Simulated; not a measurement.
Two states of FeO

```yaml
crystal:
  lattice:
    - [2.18942, 2.18942, 0.00000]
    - [-2.18942, 2.18942, 0.00000]
    - [0.00000, 0.00000, 4.37883]
  atoms:
    - { symbol: Fe, position: [0.00000, 0.00000, 0.00000] }
    - { symbol: Fe, position: [0.50000, 0.50000, 0.50000] }
    - { symbol: O, position: [0.00000, 0.00000, 0.50000] }
    - { symbol: O, position: [0.50000, 0.50000, 0.00000] }
```

The numbers come from plane-wave PAW DFT: PBE, with U_eff = 2.93 eV on Fe d (all-electron-ortho-atomic projectors), 420 eV, 7×7×5 Γ-centred k points, fermi-dirac occupations (width 0.0406 eV). Nothing was relaxed.

State A: Fe1 up, Fe2 down (collinear spin). State B: Fe1 up, Fe2 up (collinear spin).

Problem. Which state is lower, and how do they differ?

Solution. State B is lower by 11.5 meV an atom at zero smearing.

```json
{"state": "A", "free energy (meV/atom)": "11.5", "largest moment in a small sphere (μB)": "3.46", "net moment (μB/cell)": "0.00", "gap on mesh (eV)": "0.90", "pressure (GPa)": "1.7", "largest force (eV/Å)": "0.00"}
{"state": "B", "free energy (meV/atom)": "0.0", "largest moment in a small sphere (μB)": "3.49", "net moment (μB/cell)": "8.00", "gap on mesh (eV)": "0.70", "pressure (GPa)": "1.2", "largest force (eV/Å)": "0.00"}
```

Origin: a known structure type with other elements, at an estimated volume, so it need not be a known compound. Caveats: gaps of Fe, Co and Ni magnets come out low on these datasets; an odd or shifted mesh can miss the band edges, so this level's true gap may be smaller.

Run times: of two timed runs behind this (inputs of 4 atoms), the shorter needed 1.9 min of wall time and the longer 2 min, on one thread (processor not recorded). The program was a development build.
